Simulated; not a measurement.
## Is this C structure a true minimum?

The cell was found from a structure generator's guess, not taken from experiment.

The calculation used an electronic-structure code, DFT PBE, scalar-relativistic, plane waves, PAW. Plane waves to 420 eV, a k mesh through Γ of 10×10×10 on the computed 4-atom cell and Gaussian smearing (0.02 eV); no spin polarisation.

The cell below (4 atoms, space group Imma (No. 74)) is relaxed within its symmetry.

```
CELL_PARAMETERS angstrom
-1.27368 2.47006 2.10174
1.27368 -2.47006 2.10174
1.27368 2.47006 -2.10174
ATOMIC_POSITIONS crystal
C 0.55870 0.64584 0.91287
C 0.23297 0.64584 0.58713
C 0.76703 0.35416 0.41287
C 0.44130 0.35416 0.08713
```

For the test a repeat of it with 8 atoms (edges 3.48, 3.48, 4.92 Å) was strained at random (σ = 1.5 % a component), the atoms were moved at random (σ = 0.15 Å), and all was relaxed again on a coarse 4×4×4 mesh (in the run’s order of axes) with 0.10 eV smearing, with no symmetry imposed.

Problem. What happens?

Solution. It returns, within 1 meV/atom of the unmoved cell on that mesh and with the same symmetry when read at 0.1 Å. No instability shows in this cell; modes of other wave vectors, which need another repeat, aren't tested. Another cell of C relaxed alike, in P6/mmm, lies 0.50 eV/atom lower, so this cell isn't the stable form at this level.

Wall time of the runs, where recorded: PBE single point (8 atoms), 1.4 s; PBE cell relaxation (3 runs, 2 to 8 atoms), 12 to 41 s each. They ran on one thread of Arm Neoverse V1 or Arm Neoverse V2. This isn't a like-for-like benchmark. The hosts were shared, so the times are rough. The program was a development build.
